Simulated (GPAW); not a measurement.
The system is CrTe.

```
CELL_PARAMETERS angstrom
3.55919 0.00000 0.00000
0.00000 3.55919 0.00000
0.00000 0.00000 3.55919
ATOMIC_POSITIONS crystal
Cr 0.00000 0.00000 0.00000
Te 0.50000 0.50000 0.50000
```

The cell comes from a database or a generator and needn't be the stable form of this composition.

Base run:

* Program: GPAW 26.7.0
* Functional: LDA
* Potentials or basis: the program's PAW data sets (release 1.2.1) made for this functional
* Cutoff: 600 eV
* Basis: pw
* k mesh: 6 × 6 × 6
* Occupations: fermi-dirac, width 0.05 eV
* Spin: collinear spin, ferromagnetic start
* Starting moments: [3.0, 0.0] μB
* Hubbard terms: Cr d U = 2 eV

Its results: band gap on the k mesh none (metal or under the smearing width); pressure -4.6 GPa; net moment 4.07 μB per cell; site moments Cr +3.73; Te -0.19 μB.

Task: The run is repeated on the same cell with these changes: hubbard terms from Cr d U = 2 eV to Cr d U = 5 eV. What comes out?

Result: Band gap on the k mesh none (metal or under the smearing width); pressure -1.2 GPa; net moment 4.22 μB per cell; site moments Cr +3.96; Te -0.23 μB.

Caveats: a cell with one magnetic atom can't hold antiferromagnetic order, which such compounds often take; the U is typed as a test and isn't derived for this compound.

Time and hardware: of two timed runs behind this (inputs of 2 atoms), the shorter needed 42 s of wall time and the longer 43 s, on one thread of Arm Neoverse V2. The hosts were shared with other jobs.
